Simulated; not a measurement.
## ScGa3 in the AuCu3-type structure

**The experiment.** The Crystallography Open Database holds a cell as deposited of cubic ScGa3 (space group Pm-3m), temperature not stated (1979): a = 4.095 Å, 17.17 Å³/atom.

The computed numbers are results of PBE, scalar-relativistic (no spin polarisation) in a plane-wave PAW code at 420 eV, Γ-centred 8×8×8 mesh, 0.05 eV Gaussian smearing; PAW files: the program's generated set soft_2.

```
CELL_PARAMETERS angstrom
4.12400 0.00000 0.00000
0.00000 4.12400 0.00000
0.00000 0.00000 4.12400
ATOMIC_POSITIONS crystal
Sc 0.00000 0.00000 0.00000
Ga 0.00000 0.50000 0.50000
Ga 0.50000 0.50000 0.00000
Ga 0.50000 0.00000 0.50000
```

The start was a prototype's sites filled with these elements; the Crystallography Open Database holds the compound in this structure.

The geometry was relaxed with PBE and stays fixed; the gap of the first row includes a band path, the others are on their meshes. A negative pressure means that the level wants a smaller cell.

| level | k-mesh | gap (eV) | P (GPa) | rough cost (core-min) |
| --- | --- | --- | --- | --- |
| PBE | 8×8×8 | metal | 0.0 | – |

Q: What do the gap and the pressure become under PBEsol (8×8×8)?

A: Gap zero (metallic), pressure -3.9 GPa; cost of the order of 5 core-seconds.

Q: Give the gap and the pressure for PBE with spin–orbit coupling (8×8×8).

A: Gap zero (metallic), pressure 0.0 GPa; cost of the order of 50 core-seconds.

Q: And under r²SCAN (8×8×8, 500 eV): gap, pressure?

A: Gap zero (metallic), pressure -2.5 GPa; cost of the order of 13 core-seconds.

Q: What do the gap and the pressure become under LDA (8×8×8)?

A: Gap zero (metallic), pressure -6.8 GPa; cost roughly 5 core-seconds.

**Why the levels differ.**

To first order a pressure P at this geometry moves the equilibrium volume by ΔV/V ≈ P/B0, with B0 = 76 GPa from PBE's equation of state: r²SCAN −2.50/75.6 = −3.3 %, about 17.0 Å³/atom; PBEsol −3.93/75.6 = −5.2 %, about 16.6 Å³/atom; LDA −6.80/75.6 = −9.0 %, about 16.0 Å³/atom (from 17.53). These are estimates, not relaxations, and those over 6 % overshoot where the cell shrinks, since it stiffens.

The database's cell has 17.17 Å³/atom; among these estimates r²SCAN comes closest.

The pressures rise from LDA over PBEsol to PBE. The gradient terms favour an uneven density and so weaken the binding; PBEsol's are smaller than PBE's, and LDA has none.

**Comparison.** The computed cell (4.124 Å, 17.53 Å³/atom) differs from the database's by +2.1 % in volume, about +0.7 % in length. PBE usually overestimates volumes by a few per cent. The static lattice also lacks zero-point motion and thermal expansion, roughly 0.9 to 2.3 % in volume at 300 K (room temperature assumed) by Grüneisen's rule, γ·3k_BT/(B0·V0) with γ of 1 to 2.5, so its own overestimate is larger than the figure.

Pressures are a third of the stress tensor's trace; costs are rough, on shared cores (Arm Neoverse V1).
